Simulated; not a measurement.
## Structure search: one Ge candidate

Level of theory: DFT PBE, scalar-relativistic, plane waves, PAW. Cutoff 420 eV, Gaussian smearing, Γ-centred meshes. Cell and atoms relax first on a coarse mesh and then on a finer one. In between, the cell is made exact in the group found at 0.06 Å. In metals the finer mesh still leaves noise of several meV/atom or more. The steps can't lower the symmetry of their start. No spin polarisation.

The guess for Ge was made by a generator: 4-, 6-connected net of one element (Fmmm, No. 69). Its size is a rough estimate.

Space group Fmmm (No. 69). a = 4.751 Å, b = 4.871 Å, c = 8.316 Å, α = 90.00°, β = 90.00°, γ = 90.00°
```
atom  site  symmetry       x       y       z
  Ge    4b       mmm  0.5000  0.0000  0.0000
  Ge    8d     .2/m.  0.2500  0.0000  0.2500
```

Energies count from the standard state of Ge at the same level.

**Question.** What does it relax into?

**Answer.** The symmetry stays Fmmm (No. 69). The volume per atom grows by 40.7 %, from 16.0 to 22.6 Å³. The shortest distance goes from 2.38 Å (Ge–Ge) to 2.67 Å (Ge–Ge). The energy falls by about 0.60 eV/atom (the start's value is from the coarse mesh). The end is written in a standard setting, so origin, axes and order of atoms can differ from the start's. Conventional cell: a = 5.334 Å, b = 5.446 Å, c = 9.321 Å. Ge on a site of symmetry mmm has 4 Ge at 2.70 Å; Ge on a site of symmetry 2/m has 6 Ge at 2.67–2.72 Å.

```yaml
crystal:
  lattice:
    - [0.00000, 2.72302, 4.66029]
    - [2.66704, 0.00000, 4.66029]
    - [2.66704, 2.72302, 0.00000]
  atoms:
    - { symbol: Ge, position: [0.50000, 0.50000, 0.50000] }
    - { symbol: Ge, position: [0.00000, 0.50000, 0.50000] }
    - { symbol: Ge, position: [0.50000, 0.00000, 0.00000] }
```

**Question.** Give its energy and gap.

**Answer.**

| Item | Value |
| --- | --- |
| Energy over the standard state | +0.48 eV/atom |
| Gap on the 14×14×14 mesh of the 3-atom cell | 0 eV (a metal) |

So it is a metastable form at best.

The last run used Gaussian smearing of 0.10 eV. A structure relaxed within its symmetry needn't be a true minimum. In all, the 3 runs took 3 min on 1 thread of Arm Neoverse V2, with other jobs on the host. Another cell of Ge relaxed alike, in Fd-3m, lies 0.49 eV/atom lower, so this cell isn't the stable form at this level.
